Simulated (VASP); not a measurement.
**A slab model of CdF2 (111), 2 units**

Aim: model CdF2 (111), 2 units by a slab and find how far its highest filled level lies below the vacuum.

Program: VASP 6.6.1. Level of theory: PBE; plane waves and PAW (F, Cd). Results are calculated unless marked as measured.

## Step 1: The structure

The cell holds 6 atoms: 4 F and 2 Cd. Cell: a = 3.811 Å, b = 3.811 Å, c = 22.668 Å, α = 90.0°, β = 90.0°, γ = 120.0°. It derives from CdF2 (fluorite CdF2). Vacuum lies along c.

Coordinates:

```cif
data_structure
_symmetry_space_group_name_H-M 'P 1'
_symmetry_Int_Tables_number 1
_cell_length_a 3.8113
_cell_length_b 3.8113
_cell_length_c 22.6679
_cell_angle_alpha 90.000
_cell_angle_beta 90.000
_cell_angle_gamma 120.000
_cell_volume 285.16
loop_
_atom_site_label
_atom_site_type_symbol
_atom_site_fract_x
_atom_site_fract_y
_atom_site_fract_z
_atom_site_occupancy
F1 F 0.66667 0.33333 0.39704 1
F2 F 0.00000 0.00000 0.46568 1
F3 F 0.33333 0.66667 0.53432 1
F4 F 0.66667 0.33333 0.60296 1
Cd5 Cd 0.33333 0.66667 0.43136 1
Cd6 Cd 0.00000 0.00000 0.56864 1
```

## Step 2: Relaxing the slab

All atoms relax at the fixed cell.

The input, INCAR:

```
SYSTEM = CdF2
PREC = Normal
ENCUT = 400
EDIFF = 1E-05
NELM = 120
ISMEAR = 0
SIGMA = 0.05
LREAL = .FALSE.
ALGO = Fast
GGA = PE
NBANDS = 32
LORBIT = 11
LWAVE = .FALSE.
LCHARG = .FALSE.
KPAR = 2
LASPH = .TRUE.
IBRION = 2
NSW = 40
ISIF = 2
EDIFFG = -0.03
POTIM = 0.4
MAXMIX = 40
IDIPOL = 3
LDIPOL = .TRUE.
DIPOL = 0.5 0.5 0.5
```

The input, POSCAR:

```
CdF2
1.0
    3.8113055500      0.0000000000      0.0000000000
   -1.9056527800      3.3006874300      0.0000000000
    0.0000000000      0.0000000000     22.6678769264
F Cd
4 2
Direct
    0.6666666700      0.3333333300      0.3970376242
    0.0000000000      0.0000000000      0.4656792081
    0.3333333300      0.6666666700      0.5343207919
    0.6666666700      0.3333333300      0.6029623758
    0.3333333300      0.6666666700      0.4313584161
    0.0000000000      0.0000000000      0.5686415839
```

The input, KPOINTS:

```
Automatic mesh
0
Gamma
12 12 1
0 0 0
```

Potentials, in the order of the species: F and Cd (PBE family, release 64).

Run with:

```sh
mpirun -np 2 vasp_std
```

Log:

```text
[banner, memory and clock lines left out]
running    2 mpi-ranks, on    1 nodes
 distrk:  each k-point on    1 cores,    2 groups
 distr:  one band on    1 cores,    1 groups

 POSCAR found type information on POSCAR F Cd
 POSCAR found :  2 types and       6 ions
 LDA part: xc-table for (Slater+PW92), standard interpolation
 POSCAR, INCAR and KPOINTS ok, starting setup
 FFT: planning ... GRIDC
 FFT: planning ... GRID_SOFT
 FFT: planning ... GRID
 WAVECAR not read
 entering main loop
       N       E                     dE             d eps       ncg     rms          rms(c)
DAV:   1     0.445210798649E+03    0.44521E+03   -0.21646E+04  1320   0.110E+03
DAV:   2     0.241518871348E+02   -0.42106E+03   -0.40667E+03  1600   0.332E+02
DAV:   3    -0.244633369953E+02   -0.48615E+02   -0.48393E+02  1240   0.119E+02
DAV:   4    -0.251444162328E+02   -0.68108E+00   -0.67995E+00  1424   0.158E+01
DAV:   5    -0.251513225303E+02   -0.69063E-02   -0.69059E-02  1336   0.145E+00    0.138E+01
RMM:   6    -0.214889530046E+02    0.36624E+01   -0.13476E+01  1216   0.183E+01    0.109E+01
RMM:   7    -0.214633240171E+02    0.25629E-01   -0.98326E-01  1216   0.506E+00    0.578E+00
RMM:   8    -0.214009977264E+02    0.62326E-01   -0.18129E-01  1216   0.267E+00    0.276E+00
RMM:   9    -0.213985090597E+02    0.24887E-02   -0.48831E-02  1217   0.168E+00    0.318E-01
RMM:  10    -0.213996708849E+02   -0.11618E-02   -0.20807E-02  1216   0.627E-01    0.325E-01
RMM:  11    -0.214003580469E+02   -0.68716E-03   -0.33539E-03  1216   0.382E-01    0.665E-02
RMM:  12    -0.214004820281E+02   -0.12398E-03   -0.10206E-03  1251   0.116E-01    0.410E-02
RMM:  13    -0.214005682531E+02   -0.86225E-04   -0.15121E-04  1205   0.694E-02    0.172E-02
RMM:  14    -0.214006312674E+02   -0.63014E-04   -0.40508E-05   849   0.226E-02    0.940E-03
RMM:  15    -0.214008155746E+02   -0.18431E-03   -0.18657E-05   778   0.243E-02    0.158E-02
RMM:  16    -0.214008289343E+02   -0.13360E-04   -0.43389E-06   685   0.102E-02    0.823E-03
RMM:  17    -0.214008758369E+02   -0.46903E-04   -0.75051E-06   728   0.138E-02    0.483E-03
RMM:  18    -0.214008817111E+02   -0.58742E-05   -0.20064E-06   589   0.705E-03
   1 F= -.21400882E+02 E0= -.21400882E+02  d E =-.214009E+02
 curvature:   0.00 expect dE= 0.000E+00 dE for cont linesearch  0.000E+00
 trial: gam= 0.00000 g(F)=  0.114E-01 g(S)=  0.000E+00 ort = 0.000E+00 (trialstep = 0.100E+01)
 search vector abs. value=  0.114E-01
 bond charge predicted
       N       E                     dE             d eps       ncg     rms          rms(c)
DAV:   1    -0.214075756101E+02   -0.66998E-02   -0.37419E+00  1384   0.127E+01    0.256E-01
RMM:   2    -0.214111671536E+02   -0.35915E-02   -0.45372E-02  1216   0.131E+00    0.138E-01
RMM:   3    -0.214116480289E+02   -0.48088E-03   -0.33439E-03  1216   0.382E-01    0.805E-02
RMM:   4    -0.214118161233E+02   -0.16809E-03   -0.17214E-03  1216   0.224E-01    0.657E-02
RMM:   5    -0.214118085351E+02    0.75882E-05   -0.16013E-04  1186   0.802E-02    0.508E-02
RMM:   6    -0.214118001692E+02    0.83658E-05   -0.52613E-05   924   0.411E-02
   2 F= -.21411800E+02 E0= -.21411800E+02  d E =-.109185E-01
[...]
3 F= -.21437590E+02 E0= -.21437590E+02  d E =-.367088E-01
[...]
4 F= -.21457220E+02 E0= -.21457220E+02  d E =-.563382E-01
[...]
5 F= -.21461641E+02 E0= -.21461641E+02  d E =-.442101E-02
 trial-energy change:   -0.004421  1 .order   -0.004473   -0.010712    0.001765
 step:   2.3951(harm=  2.4038)  dis= 0.01956  next Energy=   -21.461769 (dE=-0.455E-02)
 bond charge predicted
       N       E                     dE             d eps       ncg     rms          rms(c)
DAV:   1    -0.214614694830E+02    0.16602E-03   -0.26303E-01  1368   0.346E+00    0.744E-02
RMM:   2    -0.214618056953E+02   -0.33621E-03   -0.40895E-03  1216   0.400E-01    0.332E-02
RMM:   3    -0.214617943920E+02    0.11303E-04   -0.23263E-04  1199   0.105E-01    0.845E-03
RMM:   4    -0.214618006038E+02   -0.62118E-05   -0.38290E-05   901   0.364E-02
   6 F= -.21461801E+02 E0= -.21461801E+02  d E =-.458071E-02
 curvature:  -1.65 expect dE=-0.816E-04 dE for cont linesearch -0.131E-07
 trial: gam= 0.00118 g(F)=  0.495E-04 g(S)=  0.000E+00 ort =-0.645E-05 (trialstep = 0.272E+01)
 search vector abs. value=  0.495E-04
 reached required accuracy - stopping structural energy minimisation
```

Run time: 3.4 min. Hardware: 2 MPI ranks of AMD EPYC 7R43, shared host; peak memory 0.48 GiB.

Lines that name or quote the potential files are left out of all logs, and their timing lines are given in words.

Parts of OUTCAR (step 2):

```text
ion  position               nearest neighbor table
   1  0.667  0.333  0.397-   5 2.33   5 2.33   5 2.33
   2  0.000  0.000  0.466-   5 2.33   6 2.33   5 2.33   5 2.33
   3  0.333  0.667  0.534-   6 2.33   5 2.33   6 2.33   6 2.33
   4  0.667  0.333  0.603-   6 2.33   6 2.33   6 2.33
   5  0.333  0.667  0.431-   1 2.33   1 2.33   2 2.33   3 2.33   2 2.33   2 2.33   1 2.33
   6  0.000  0.000  0.569-   4 2.33   3 2.33   2 2.33   4 2.33   3 2.33   4 2.33   3 2.33

  LATTYP: Found a hexagonal cell.
 ALAT       =     3.8113055500
 C/A-ratio  =     5.9475359897

 Subroutine GETGRP returns: Found 12 space group operations
 (whereof  6 operations were pure point group operations)

The static configuration has the point symmetry C_3v.
 The point group associated with its full space group is D_3d.

 Found     19 irreducible k-points:

   k-points           NKPTS =     19   k-points in BZ     NKDIM =     19   number of bands    NBANDS=     32

   dimension x,y,z NGX =    20 NGY =   20 NGZ =  112
   dimension x,y,z NGXF=    40 NGYF=   40 NGZF=  224

   ENCUT  =  400.0 eV  29.40 Ry    5.42 a.u.   6.22  6.22 36.97*2*pi/ulx,y,z

   NELECT =      52.0000    total number of electrons

 k-points in reciprocal lattice and weights: Automatic mesh
   0.00000000  0.00000000  0.00000000       0.007
   0.08333333  0.00000000  0.00000000       0.042
   0.16666667  0.00000000  0.00000000       0.042
   0.25000000  0.00000000  0.00000000       0.042
   0.33333333  0.00000000  0.00000000       0.042
   0.41666667  0.00000000  0.00000000       0.042
   0.50000000  0.00000000  0.00000000       0.021
   0.08333333  0.08333333  0.00000000       0.042
   0.16666667  0.08333333  0.00000000       0.083
[...]
0.33333333  0.25000000  0.00000000       0.083
   0.33333333  0.33333333  0.00000000       0.014

 dipolmoment           0.000000      0.000000     -0.000003 electrons x Angstroem

 average (electrostatic) potential at core
       1 -82.6312       2 -83.0231       3 -83.0232       4 -82.6312       5 -44.4014
       6 -44.4014

 E-fermi :  -6.2509

 k-point     1 :       0.0000    0.0000    0.0000
  band No.  band energies     occupation
    ...
     22      -6.8965      2.00000
     23      -6.7310      2.00000
     24      -6.7307      2.00000
     25      -6.7166      2.00000
     26      -6.7163      2.00000
     27      -3.2271      0.00000
     28      -1.9140      0.00000
     29       1.0650      0.00000
     30       1.7018      0.00000
     31       1.7951      0.00000
    ...

 k-point     2 :       0.0833    0.0000    0.0000
  band No.  band energies     occupation
    ...
     22      -6.8855      2.00000
     23      -6.7747      2.00000
     24      -6.7323      2.00000
     25      -6.7255      2.00000
     26      -6.7004      2.00000
     27      -3.0233      0.00000
     28      -1.7878      0.00000
     29       1.1590      0.00000
     30       1.7848      0.00000
     31       1.8912      0.00000
    ...

 k-point     3 :       0.1667    0.0000    0.0000
  band No.  band energies     occupation
    ...
     22      -6.8904      2.00000
     23      -6.8476      2.00000
     24      -6.7607      2.00000
     25      -6.7084      2.00000
     26      -6.6566      2.00000
     27      -2.4845      0.00000
     28      -1.4318      0.00000
     29       1.4344      0.00000
     30       2.0275      0.00000
     31       2.1772      0.00000
    ...

  Total       -7.1478189     -7.1478190     -4.8630751      0.0000000      0.0000000      0.0000000
  in kB      -40.1601303    -40.1601303    -27.3232622      0.0000001      0.0000000      0.0000000
  external PRESSURE =     -35.8811743 kB  Pullay stress =       0.0000000 kB

  energy-cutoff  :      400.00
  volume of cell :      285.16
      direct lattice vectors                 reciprocal lattice vectors
     3.811305550  0.000000000  0.000000000     0.262377284  0.151483596  0.000000000
    -1.905652780  3.300687430  0.000000000     0.000000000  0.302967191  0.000000000
     0.000000000  0.000000000 22.667876926     0.000000000  0.000000000  0.044115292

 POSITION                                       TOTAL-FORCE (eV/Angst)
 -----------------------------------------------------------------------------------
      1.90565      1.10023      8.85875         0.000000     -0.000000      0.011233
      0.00000      0.00000     10.53007        -0.000000      0.000000     -0.022338
     -0.00000      2.20046     12.13780        -0.000000     -0.000000      0.022338
      1.90565      1.10023     13.80913         0.000000      0.000000     -0.011233
     -0.00000      2.20046      9.70291         0.000000     -0.000000     -0.003957
      3.81131      0.00000     12.96496        -0.000000      0.000000      0.003957
 -----------------------------------------------------------------------------------
    total drift:                               -0.000016      0.000006     -0.000361

  FREE ENERGIE OF THE ION-ELECTRON SYSTEM (eV)
  ---------------------------------------------------
  free  energy   TOTEN  =       -21.4618006038 eV

  energy  without entropy=      -21.4618006038  energy(sigma->0) =      -21.46180060

 reached required accuracy - stopping structural energy minimisation

 vacuum level on the upper side and lower side of the slab         1.267         1.267

 total charge
# of ion       s       p       d       tot
------------------------------------------
    1        1.772   4.326   0.000   6.098
    2        1.775   4.349   0.000   6.123
    3        1.775   4.349   0.000   6.123
    4        1.772   4.326   0.000   6.098
    5        0.228   0.169   9.664  10.061
    6        0.228   0.169   9.664  10.061
--------------------------------------------------
tot          7.548  17.688  19.329  44.565

[... 3 further parts left out ...]
```

The gap is read on the k-mesh alone, so it is an upper bound where the band edges lie off the mesh. The run keeps the 12 symmetry operations of its start, so it cannot find a distortion of lower symmetry.

Relaxation path:

```tsv
step	energy less that of the first step (eV)	largest force (eV/Å)
1	0.0000	0.3153
2	-0.0109	0.3036
3	-0.0367	0.2411
4	-0.0563	0.1740
5	-0.0608	0.0335
6	-0.0609	0.0223
```

The atoms that moved most (Å):

```tsv
atom	dx	dy	dz	length
F1	0.000	0.000	-0.141	0.141
F4	0.000	0.000	0.141	0.141
Cd5	0.000	0.000	-0.075	0.075
Cd6	0.000	0.000	0.075	0.075
F3	0.000	0.000	0.026	0.026
F2	0.000	0.000	-0.026	0.026
```

Final coordinates:

```
F Cd
1.0
     3.81131    0.00000    0.00000
    -1.90565    3.30069    0.00000
     0.00000    0.00000   22.66788
F Cd
4 2
Cartesian
  1.9057 1.1002 8.8587
  0.0000 0.0000 10.5301
  0.0000 2.2005 12.1378
  1.9057 1.1002 13.8091
  0.0000 2.2005 9.7029
  0.0000 0.0000 12.9650
```

This step gave:

```
electronic cycles                               : 54
electrons                                       : 52
free energy (TOTEN)                             : -21.46 eV
Fermi energy                                    : -6.251 eV
labelled metallic, from the levels on this mesh : no
dipole moment                                   : 0, 0, -3.00e-6 e·Å
gap on the k-mesh                               : 3.253 eV
least direct gap on the k-mesh                  : 3.489 eV
```

The run ended after 6 ionic steps, 0.061 eV below its first step, once the forces on the free atoms met EDIFFG = -0.03.

Only the dipole across the slab is computed (IDIPOL = 3); zeros along the plane are no results.

[end of part 1 of 3]

[Lines on the potential files, build, host, timing and source positions are cut from VASP's logs without a mark.]

[Logs are printed without paths, hosts, clocks, repeated set-up lines and the standing remarks that a program may print on its own settings, such as how far it seeks lower states.]

[Hosts, paths, dates, database ids (printed as entryN), source tags and the programs' standing remarks are cut or masked in the printed files.]

[In band tables of VASP the shares of atoms and orbitals are scaled to a sum of 1 inside the atoms' spheres.]

[Runs that stopped without an error message from VASP are left out.]
